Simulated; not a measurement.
# Two states of SrMnO3

```
Sr Mn O
1.0
     3.87357    0.01076    3.86276
     0.01079    3.86277    0.00000
     3.85200   -0.01076   -3.86276
Sr Mn O
2 2 6
Direct
  0.00000 0.00000 0.00000
  0.50000 0.00000 0.50000
  0.48800 0.48800 0.00000
  0.98800 0.48800 0.50000
  0.26555 0.51160 0.24605
  0.76555 0.51160 0.74605
  0.26555 0.51160 0.75395
  0.76555 0.51160 0.25395
  0.01160 0.01950 0.50000
  0.51160 0.01950 0.00000
```

Method: r2SCAN; PAW, plane waves to 500 eV, 4×5×4 Γ-centred mesh, fermi-dirac occupations (width 0.0375 eV), atoms fixed.

State A: Mn3 up, Mn4 down (collinear spin). State B: Mn3 up, Mn4 up (collinear spin).

Task: Compare the two self-consistent states.

Result: State A is lower by 2.8 meV an atom at zero smearing.

| state | free energy (meV/atom) | largest moment in a small sphere (μB) | net moment (μB/cell) | gap on mesh (eV) | pressure (GPa) | largest force (eV/Å) |
| --- | --- | --- | --- | --- | --- | --- |
| A | 0.0 | 2.34 | 0.00 | 0.96 | -5.3 | 0.49 |
| B | 2.8 | 2.41 | 6.00 | 0.59 | -4.6 | 0.23 |

Origin: a known structure type with other elements, at an estimated volume, so it need not be a known compound. Caveats: an odd or shifted mesh can miss the band edges, so this level's true gap may be smaller.

Of two timed runs behind this (inputs of 10 atoms), the shorter took 1.9 min of wall time and the longer 2.7 min, on 2 threads (processor not recorded). The program was a development build.
